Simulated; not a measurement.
AlP in the zincblende structure, relaxed with r2SCAN: it is cubic, F-43m (No. 216); conventional cell a = 5.479 Å, 20.55 Å³ an atom. Al is surrounded by 4 P at 2.37 Å; P is surrounded by 4 Al at 2.37 Å. It was then strained (epitaxial in the plane normal to [111]), atoms relaxed again within the symmetry left. Unstrained, HSE06 gives 2.285 eV (Γ → X, 6×6×6 mesh), and the band edges keep their places in every row. The normal direction was relaxed to zero stress. Only one sign of strain is shown, since it lowers the symmetry, and equivalent edge states can then move with another slope on the other side. Stress is positive in compression. The values are computed, spin-unpolarised, and not measurements.

Axes as in this cell:
```yaml
crystal:
  lattice:
    - [0.00000, 2.73926, 2.73926]
    - [2.73926, 0.00000, 2.73926]
    - [2.73926, 2.73926, 0.00000]
  atoms:
    - { symbol: Al, position: [0.00000, 0.00000, 0.00000] }
    - { symbol: P, position: [0.25000, 0.25000, 0.25000] }
```

```
strain (%)        ε  ΔE_g, HSE06 (eV)  Δin-plane stress (σ_xx − σ_xy), r2SCAN (GPa)  Δ(G0W0@PBE gap on 4×4×4)
      -4.0  -0.0400            -0.447                                         +9.01                    -0.426
      -3.0  -0.0300            -0.304                                         +6.59                    -0.288
      -2.0  -0.0200            -0.183                                         +4.27                    -0.171
      -0.5  -0.0050            -0.037                                         +1.03                    -0.034
```

Question: Fit ΔE_g = a x + b x² to these rows by least squares, with x = ε.

Answer: The normal equations take Σx² = 2.925e-03, Σx³ = -9.913e-05, Σx⁴ = 3.531e-06, ΣxΔE = 3.085e-02 and Σx²ΔE = -1.063e-03, and give a = +7.06 eV, b = -102.8 eV; the largest residual is 0.001 eV.

Question: Fit the change of in-plane stress (σ_xx − σ_xy) in the same way.

Answer: Δin-plane stress (σ_xx − σ_xy) = -202.2 x + (576) x² GPa. The slope, 202 GPa, is the biaxial modulus of the film.

Question: Predict the withheld row at -1.0 % (x = -0.0100).

Answer: ΔE_g ≈ +7.06 × (-0.0100) + (-102.8) × (-0.0100)² = -0.081 eV, and Δin-plane stress (σ_xx − σ_xy) ≈ +2.08 GPa. The runs give -0.080 eV and +2.09 GPa, off by +0.001 eV and +0.01 GPa.

Question: Fit the last column too (unstrained value 2.307 eV), and predict it for the withheld row.

Answer: Δ = +6.42 x + (-105.7) x² eV, which gives -0.075 eV at x = -0.0100; the run gives -0.074 eV. Its slope is 0.91 of HSE06's. G0W0 here is at a finite number of bands, screening cutoff and k mesh, not at the basis limit.

The meshes of the hybrids are coarse, so their gaps aren't converged to the digits shown.

Cost: 18 timed runs behind this (inputs of 2 atoms) needed 1.4 to 61 s of wall time each (median 9 s), on 2 to 4 threads of AMD EPYC (Zen 3) or AMD EPYC 7R13 (Zen 3), plus one NVIDIA H100 GPU for 10 of the runs. Of these: r2SCAN single point (6 runs), 1.4 to 4.5 s each on 2 to 4 threads; HSE06 single point (6 runs), 13 to 61 s each on 2 to 4 threads, plus one NVIDIA H100 GPU for 5 of the runs. Launch command of the longest: `dft run input.yaml --threads 4 --pin off --max-ram 4608MiB --backend cpu --events-out ev --progress --plain --runs-dir out`. The times give a sense of scale, and aren't a controlled comparison. The hosts were shared, so the times are rough. The program was a development build.
